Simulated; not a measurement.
Cu Kα1 powder pattern (kinematic, no thermal factors).
```json
{"2θ (°)": "17.37", "relative intensity": "1"}
{"2θ (°)": "18.26", "relative intensity": "4"}
{"2θ (°)": "20.86", "relative intensity": "17"}
{"2θ (°)": "29.12", "relative intensity": "100"}
{"2θ (°)": "30.21", "relative intensity": "90"}
{"2θ (°)": "34.11", "relative intensity": "2"}
{"2θ (°)": "35.06", "relative intensity": "8"}
{"2θ (°)": "35.16", "relative intensity": "3"}
{"2θ (°)": "35.53", "relative intensity": "1"}
{"2θ (°)": "37.00", "relative intensity": "2"}
{"2θ (°)": "42.46", "relative intensity": "44"}
{"2θ (°)": "46.20", "relative intensity": "1"}
{"2θ (°)": "47.02", "relative intensity": "27"}
{"2θ (°)": "47.31", "relative intensity": "1"}
{"2θ (°)": "48.49", "relative intensity": "2"}
{"2θ (°)": "50.92", "relative intensity": "15"}
{"2θ (°)": "52.99", "relative intensity": "43"}
{"2θ (°)": "53.67", "relative intensity": "31"}
{"2θ (°)": "56.20", "relative intensity": "1"}
{"2θ (°)": "60.36", "relative intensity": "7"}
{"2θ (°)": "62.83", "relative intensity": "12"}
{"2θ (°)": "63.02", "relative intensity": "2"}
{"2θ (°)": "63.39", "relative intensity": "9"}
{"2θ (°)": "65.79", "relative intensity": "4"}
{"2θ (°)": "66.98", "relative intensity": "2"}
{"2θ (°)": "68.98", "relative intensity": "10"}
{"2θ (°)": "70.72", "relative intensity": "15"}
{"2θ (°)": "71.82", "relative intensity": "5"}
{"2θ (°)": "74.09", "relative intensity": "6"}
{"2θ (°)": "78.79", "relative intensity": "5"}
{"2θ (°)": "79.85", "relative intensity": "8"}
{"2θ (°)": "82.28", "relative intensity": "3"}
{"2θ (°)": "85.01", "relative intensity": "7"}
{"2θ (°)": "86.64", "relative intensity": "12"}
{"2θ (°)": "87.18", "relative intensity": "11"}
```

The pattern is computed from a structure relaxed with the program, DFT PBE, scalar-relativistic, plane waves, PAW. No spin polarisation. Its elements are La, O, Y.

Problem. Give the structure.

Solution. LaY3O6.
Space group R3:H (No. 146). a = 5.911 Å, b = 5.911 Å, c = 15.301 Å, α = 90.00°, β = 90.00°, γ = 120.00°
| atom | site | symmetry | x | y | z |
| --- | --- | --- | --- | --- | --- |
| La | 3a | 3. | 0.3333 | 0.6667 | 0.0349 |
| Y | 3a | 3. | 0.3333 | 0.6667 | 0.3080 |
| Y | 3a | 3. | 0.6667 | 0.3333 | 0.1908 |
| Y | 3a | 3. | 0.0000 | 0.0000 | 0.1459 |
| O | 9b | 1 | 0.6948 | 0.0641 | 0.0826 |
| O | 9b | 1 | 0.2962 | 0.9925 | 0.2465 |

A pattern alone doesn't exclude other cells with like lines; this is the one computed.

The structure comes from a generated guess; another structure or a mixture of phases may lie lower.

Wall times with 10 atoms in the input, where recorded: PBE cell relaxation, 1.7 min; PBE single point, 1.9 min. They ran on 4 threads of Intel Xeon at 2.5 GHz (Skylake/Cascade Lake). Launch command: `dft run input.yaml --threads 4 --pin off --max-ram 8192MiB --backend cpu --events-out ev --progress --plain --runs-dir out`. Each time covers all that its run computed. The hosts were shared, and the program was a development build.
